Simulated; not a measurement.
An input for a plane-wave PAW code:

```yaml
crystal:
  lattice:
    - [5.0723046535, 0.0, 0.0]
    - [0.0, 5.0723046535, 0.0]
    - [0.0, 0.0, 3.455917048]
  atoms:
    - { symbol: Gd, position: [0.5, 0.0, 0.3598196027], spin: 7.75 }
    - { symbol: Gd, position: [0.0, 0.5, 0.6401803973], spin: 7.75 }
    - { symbol: P, position: [0.0, 0.0, 0.0] }
    - { symbol: P, position: [0.5, 0.5, 0.0] }
basis:
  ecutwfc: 420
  ecutrho_ratio: 4
kpoints:
  mp_grid: { grid: [4, 4, 6] }
hamiltonian:
  xc: pbe
  hubbard: { sites: [{ species: Gd, l: f, u_eff: 6.0 }] }
scf:
  occupations: { method: gaussian, width: 0.05 }
  lower_state_search: "off"
output:
  forces: true
  stress: true
  eigenvalues: true
  populations: true
  hubbard: { sites: [{ species: Gd, l: f }] }
magnetization:
  spin_polarized: true
checkpoint:
  read: start.run
```

Launched as:
```sh
dft run input.yaml --threads 2 --pin off --max-ram 2662MiB --backend cpu --events-out ev --progress --plain --runs-dir out
```

The folder start.run holds the converged state of an earlier run on the same cell; the run starts from that state's density and uses only the symmetry operations that the state has.

This is a trial structure: such lanthanide and actinide compounds mostly take the rock-salt structure.

**Question.** About how long does the run take on 2 threads of Arm Neoverse V2 (shared host), and how much memory does it need?

**Answer.** About 6 s, with a peak of 0.48 GiB.

The output:

```
Gd: projections on atomic orbitals take those of the free atom [Kr 4d10] 4f7 5s2 5p6 5d1 6s2, of charge +0.00 (hamiltonian.pseudopotentials.projection_atoms); the dataset's partial waves leave at most 2.5e-4 of an orbital's norm unspanned inside its sphere
P: projections on atomic orbitals take those of the free atom [Ne] 3s2 3p3, of charge +0.00 (hamiltonian.pseudopotentials.projection_atoms); the dataset's partial waves leave at most 1.0e-7 of an orbital's norm unspanned inside its sphere
Pseudopotentials: kind: paw
Pseudopotential: Gd, paw, valence charge 18, recommended cutoff 420 eV (normal), Gd.paw
Pseudopotential: P, paw, valence charge 5, recommended cutoff 420 eV (normal), P.paw
Crystal: 4 atoms, lattice volume = 88.915 Å³
Basis set: ecut = 420 eV, 1743 PW (Γ), exchange–correlation on 72×72×48 points (8 copies of the dense FFT grid, shifted against one another)
Bands: 37, of which v1, the nominal top of the filled ones, is band 23 counted from 1 (22 counted from 0)
Symmetry: 16 space group operations
Space group: P4/nmm (ITA 129), of the structure as read, at distance tolerance 4.5e-5 Å
Magnetic group: BNS 129.411 (UNI 1071), of the structure as read, at distance tolerance 4.5e-5 Å
k-points: 24 of 96
Initial density: read from a saved state, or passed on in memory by an earlier SCF of this step, an earlier step, the calling program or the single point that the run made first
Starting moments: Σ|m| = 15.5 μB on 2 of 4 sites; this step starts from the density that it was given
Initial wavefunctions: pseudopotential atomic-orbital guess
Functional: x = pbe(κ = 0.804, μ = 0.21951), c = pbe(β = 0.06672)
iter 1 solved again at ethr=7.81e-7 eV; its pass at ethr=3.10e-3 eV (dr2=3.59e-4 eV) is discarded
```

SCF trace (energy estimate counted from the last row):
```tsv
iteration	ΔE (eV)	density residual (eV)	M (μB)
1	2.2e-04	3.61e-4	14.130
2	1.5e-04	2.08e-4	14.129
3	5.0e-06	3.89e-6	14.129
4	1.0e-06	1.04e-6	14.129
5	0.000	6.75e-8	14.129
```

```
SCF 1 converged in 5 iterations: F = -20180.094593 eV  dr2 = 6.75e-8
SCF converged after 5 iterations
Magnetization: 14.1290 μB (30.0645 up, 15.9355 down)
Absolute magnetization: 14.6354 μB (∫|ρ↑−ρ↓|, with the PAW one-centre terms)
Per-site moments (μB) at R_I (Å): [(7.04288, 1.16515), (7.04288, 1.16515), (-0.11174, 1.16515), (-0.11174, 1.16515)]
Free energy (F): -20180.094593 eV
E sigma→0 (E₀):  -20180.094241 eV
Entropy (-TS):   -0.000704 eV (-0.176 meV/atom)
Fermi energy:    12.645967 eV
--- Per-component energies (eV) ---
  E_band       = -39.015198
  E_kinetic    = 951.290149
  E_local      = -4339.083921  (includes V_loc(G=0)·N_el)
  E_nonlocal   = 638.382971
  E_hartree    = 1801.018799
  E_xc         = -593.730935
  E_vxc        = -632.898916  (∫ρ·V_xc dr)
  E_hubbard    = 0.234366  (on-site DFT+U / exact-exchange correction)
  E_vhub       = -41.714054  (the Hubbard potential's part of the band-sum identity)
  E_paw        = -14033.394240  (= ΣΔE_a)
  E_vpaw       = -217.034725  (= ΣTr[D̂ρ^β])
  E_aug_tail   = 0.000006  (compensation charges beyond the density's cutoff)
  E_ewald      = -4604.811085
  E_smearing   = -0.000704  (= −TS)
--- Forces (eV/Å), atoms counted from 1 ---
  atom   1  Gd     0.00000000     0.00000000     0.01782415
  atom   2  Gd     0.00000000     0.00000000    -0.01782415
  atom   3  P      0.00000000     0.00000000     0.00000000
  atom   4  P      0.00000000     0.00000000     0.00000000
--- Stress (GPa, compression-positive) ---
        0.149469       0.000000       0.000000
        0.000000       0.149469       0.000000
        0.000000       0.000000      -0.800563
  P = ⅓ Tr σ = -0.1672 GPa (-1.672 kbar)
--- Löwdin populations: 4 sites ---
  site symbol       q [e]    m [muB]
     0     Gd     17.6443     7.2232
     1     Gd     17.6443     7.2232
     2      P      5.3075    -0.1598
     3      P      5.3075    -0.1598
--- Occupation matrices: 2 shells (run DFT+U table (all-electron-ortho-atomic); ε = 7.67e-4) ---
  Gd0 f_4F up     Tr n = 6.9956  λ = 0.999 0.999 0.999 0.999 1.000 1.000 1.000
  Gd0 f_4F dn     Tr n = 0.0349  λ = 0.002 0.002 0.004 0.004 0.005 0.005 0.013
  Gd1 f_4F up     Tr n = 6.9956  λ = 0.999 0.999 0.999 0.999 1.000 1.000 1.000
  Gd1 f_4F dn     Tr n = 0.0349  λ = 0.002 0.002 0.004 0.004 0.005 0.005 0.013
```

In short (PBE+U): pressure -0.2 GPa, gap on the mesh zero (metallic), site spin moments Gd 7.04; P -0.11 μB, largest force component 0.018 eV/Å.

For elements this heavy, spin–orbit coupling would shift levels and gaps; it isn't included here. The run wasn't fully tested for a lower electronic state. Site moments are of spin, integrated over atomic spheres. The k-mesh is coarse, so small energy differences aren't converged.
